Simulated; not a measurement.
Computed with DFT PBE, scalar-relativistic, plane waves, PAW. Cutoff 420 eV, Γ-centred meshes of about 0.25 Å⁻¹ or finer for metals and 0.3 Å⁻¹ for insulators (2π included), Gaussian smearing. Collinear spin where magnetic atoms keep a moment.

Relaxed structures of ScTiTe3, with energies over the first row. Coordination counts Te atoms around Sc and Ti (those within 1.25 times the shortest such distance or 1.15 times the sum of covalent radii, 1.27 where that leaves under three; a plus sign parts nearer from farther groups).

```tsv
#	form	sites	V (Å³/atom)	coordination	ΔE (meV/atom)	moments
1	R-3	Sc 3a, 3b; Ti 6c; Te 18f	28.2	Sc 6, Ti 6	0	ferromagnetic moments up to 0.4 μB
2	R3m	Sc 3a; Ti 3a; Te 3a, 3a, 3a	29.0	Sc 6, Ti 6	82	ferromagnetic moments up to 0.8 μB
3	P3m1	Sc 1a; Ti 1b; Te 1b, 1c, 1a	30.1	Sc 6, Ti 6	85	ferromagnetic moments up to 0.8 μB
4	Cmcm	Sc 4c; Ti 4a; Te 4c, 8f	26.2	Sc 6+2, Ti 6	108	ferromagnetic moments up to 0.7 μB
```

A further structure, relaxed alike (ferromagnetic moments up to 0.8 μB):

```cif
data_structure
_symmetry_space_group_name_H-M 'R-3:H'
_symmetry_Int_Tables_number 148
_cell_length_a 7.0732
_cell_length_b 7.0732
_cell_length_c 19.6131
_cell_angle_alpha 90.000
_cell_angle_beta 90.000
_cell_angle_gamma 120.000
_cell_volume 849.80
loop_
_atom_site_label
_atom_site_type_symbol
_atom_site_symmetry_multiplicity
_atom_site_Wyckoff_symbol
_atom_site_fract_x
_atom_site_fract_y
_atom_site_fract_z
_atom_site_occupancy
Sc1 Sc 6 c 0.33333 0.66667 0.00131 1
Ti1 Ti 6 c 0.00000 0.00000 0.16880 1
Te1 Te 18 f 0.67226 0.00362 0.08657 1
```

Problem. Place it among the others.

Solution. It falls between rows 1 and 2, 47 meV/atom above row 1, with space group R-3 (No. 148) and 28.3 Å³/atom. Counting Te atoms around Sc and Ti, this cell and row 1 both have Sc 6, Ti 6. Around Sc lie 6 Te at 2.92 Å and 1 Ti at 3.25 Å; around Ti lie 6 Te at 2.81–2.83 Å and 1 Sc at 3.25 Å; Te is surrounded by 2 Ti at 2.81–2.83 Å and 2 Sc at 2.92 Å.

For metals, differences of a few meV/atom aren't resolved. Weakly bound directions are ill-defined at this level, which has no dispersion term (R3m, P3m1), and this can change margins and order among such cells. Spin–orbit coupling, which can matter for Te, is left out. The magnetic state reached may not be the lowest. Cells relaxed within their symmetry can be saddle points. Some candidate types were left out of the draw beforehand, so a known form may be missing.

Time and hardware: 5 of the runs behind this (PBE cell relaxation; inputs of 5 to 10 atoms) took 5 to 14 min of wall time each (median 6.5 min), on one thread of Intel Xeon 6975P-C (Granite Rapids). Launch command: `dft run input.yaml --threads 1 --pin off --max-ram 2560MiB --backend cpu --events-out ev --progress --plain --runs-dir out`. The hosts were shared, so the times are rough. The program was a development build.
